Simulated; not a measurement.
# Bi (sc type): a single-point run

Wanted: a converged single-point run for Bi (sc type), and a check of what comes out.

Method: DFT, PBEsol, all-electron LAPW, scalar-relativistic.

1 further run of the same task is left out (it didn't finish).

## Step 1: Starting point

It takes space group Pm-3m (No. 221, cubic). The conventional cell has a = 2.719 Å, b = 2.719 Å, c = 2.719 Å, α = 90.00°, β = 90.00°, γ = 90.00°. Around Bi (site symmetry m-3m) lie 6 Bi at 2.72 Å.

Structure file:

```
Bi
1.0
     2.71901    0.00000    0.00000
     0.00000    2.71901    0.00000
     0.00000    0.00000    2.71901
Bi
1
Direct
  0.00000 0.00000 0.00000
```

## Step 2: Input and run

Contents of input.yaml:

```yaml
crystal:
  lattice:
    - [2.719012867, 0.0, 0.0]
    - [0.0, 2.719012867, 0.0]
    - [0.0, 0.0, 2.719012867]
  atoms:
    - { symbol: Bi, position: [0.0, 0.0, 0.0] }
kpoints:
  mp_grid: { grid: [12, 12, 12] }
  band_path:
    path:
      - [0.0, 0.0, 0.0]
      - [0.0, 0.5, 0.0]
      - [0.5, 0.5, 0.0]
      - [0.0, 0.0, 0.0]
      - [0.5, 0.5, 0.5]
      - [0.0, 0.5, 0.0]
      - [0.5, 0.5, 0.5]
      - [0.5, 0.5, 0.0]
    npoints: 8
scf:
  occupations: { method: fermi_dirac, width: 0.05 }
  convergence: { dr2_threshold: 1.0e-14 }
  max_iter: 60
hamiltonian:
  xc: pbesol
  pseudopotentials: { kind: all_electron, lapw: { basis_error: 0.001 } }
output:
  forces: true
  stress: true
  eigenvalues: true
  populations: true
```

Run with:

```console
$ dft run input.yaml --threads 1 --pin off --max-ram 2048MiB --backend cpu --events-out ev --progress --plain --runs-dir out
```

**Question.** How will this run end, and is anything wrong with its input?

This run ends as converged. It gives a pressure of 89 GPa, which is large; a structure far from rest gives such values too, whatever the setting.

The suspect setting: scf.convergence.dr2_threshold is 1.0e-14. The risk: threshold needlessly tight. Once met, so tight a threshold does no harm; it costs cycles.

To check: delete scf.convergence.dr2_threshold (the default then holds).

Cost: of two timed runs behind this, the shorter took 11 s of wall time and the longer 19 s, on one thread of Arm Neoverse V1. The hosts were shared, and the program was a development build.
